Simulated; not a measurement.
## AlAgS2 single point

input.yaml

```yaml
crystal:
  lattice:
    - [0.0, 5.812259, 0.0]
    - [5.812259, 0.0, 0.0]
    - [2.906129, 2.906129, -5.24528]
  atoms:
    - { symbol: Ag, position: [0.0, 0.0, 0.0] }
    - { symbol: Ag, position: [0.75, 0.25, 0.5] }
    - { symbol: S, position: [0.375, 0.395, 0.75] }
    - { symbol: S, position: [0.605, 0.125, 0.25] }
    - { symbol: S, position: [0.875, 0.855, 0.75] }
    - { symbol: S, position: [0.145, 0.625, 0.25] }
    - { symbol: Al, position: [0.5, 0.5, 0.0] }
    - { symbol: Al, position: [0.25, 0.75, 0.5] }
  symmetry: { tolerance: 0.0003 }
kpoints:
  mp_grid: { grid: [5, 5, 5], shift: [0, 0, 0] }
  band_path:
    path:
      - [0.0, 0.0, 0.0]
      - [0.5, 0.5, 0.5]
      - [0.5, 0.5, 0.25]
      - [0.0, 0.5, 0.0]
      - [0.0, 0.0, 0.0]
      - [0.0, 0.0, -0.5]
      - [0.0, 0.34651619, -0.32674191]
      - [0.0, 0.65348381, 0.32674191]
      - [0.0, 0.0, 0.0]
      - [0.5, 0.5, 0.5]
      - [0.34651619, 0.65348381, 0.5]
    npoints: 6
magnetization:
  spin_polarized: false
scf:
  occupations: { method: cold, width: 0.2348 }
  lower_state_search: "off"
  max_iter: 200
hamiltonian:
  pseudopotentials: { kind: paw }
  xc: pbe
basis:
  ecutwfc: 420
  fft_grid_basis: typed
output:
  forces: true
  stress: true
  eigenvalues: true
  bader: true
  populations: true
  elf: true
  write_potential: true
  volumetric_format: npy
  dos:
    e_range: [-12, 8]
    de: 0.05
    projected: { site_lists: { Ag: [Ag], Al: [Al], S: [S] } }
checkpoint:
  read: saved_state
```

The run starts from an earlier solution of this cell. 

Parts of the output:

```
SCF iter   1: F=—  Δρ=3.03e-4  dr2=1.85e-4
SCF iter   2: F=—  S|Δr|=   8.58e-7  Δρ=1.73e-4  dr2=6.33e-5
SCF iter   3: F=—  S|Δr|=   1.62e-6  Δρ=3.39e-5  dr2=2.61e-6
SCF iter   4: F=—  S|Δr|=   2.61e-7  Δρ=2.44e-5  dr2=9.06e-7
SCF iter   5: F=-19870.0966 eV  S|Δr|=   3.93e-7  Δρ=5.39e-6  dr2=5.40e-8
SCF iter   6: F=—  Δρ=1.10e-6  dr2=2.85e-9
SCF iter   7: F=-19870.0967 eV  S|Δr|=  3.23e-10  Δρ=5.04e-7  dr2=8.50e-10
Free energy (F): -19870.0967 eV
F+E_penalty+E_count: -19870.0967 eV  (lagrangian_ev)
Harris-Foulkes:  -19870.0967 eV  (|F-HF|=1.01e-9)
Internal energy: -19870.0967 eV  (E = F + TS)
E sigma→0 (E₀):  -19870.0967 eV
Entropy (-TS):   0.0000 eV (0.000 meV/atom)
Fermi energy:    7.0229 eV
Smearing:        width narrowed from 0.2348 eV (input) to 0.1910 eV after iteration 5, whose occupations did not sum to the number of electrons (Fermi level in a gap)
--- Forces (eV/Å), atoms counted from 1 ---
  atom   1  Ag     0.0000     0.0000     0.0000
  atom   2  Ag     0.0000     0.0000     0.0000
  atom   3  S      1.2754     0.0000     0.0000
  atom   4  S      0.0000    -1.2754     0.0000
  atom   5  S     -1.2754     0.0000     0.0000
  atom   6  S      0.0000     1.2754     0.0000
  atom   7  Al     0.0000     0.0000     0.0000
  atom   8  Al     0.0000     0.0000     0.0000
--- Stress (GPa, compression-positive) ---
       -2.8179       0.0000       0.0000
        0.0000      -2.8179       0.0000
        0.0000       0.0000      -1.5030
  P = ⅓ Tr σ = -2.3796 GPa (-23.796 kbar)
--- Bader charges: 8 sites ---
  site symbol  charge [e]  shift [e]
     0     Ag      0.3875     0.0039
     1     Ag      0.3875     0.0039
     2      S     -1.2847     0.0018
     3      S     -1.2847     0.0018
     4      S     -1.2847     0.0018
     5      S     -1.2847     0.0018
     6     Al      2.1819     0.0003
     7     Al      2.1819     0.0003
```

Origin: a known structure type with other elements, at an estimated volume, so it need not be a known compound. 

The run behind this (8 atoms in its input) needed 1.9 min (wall time) on one thread (processor not recorded). The program was a development build.
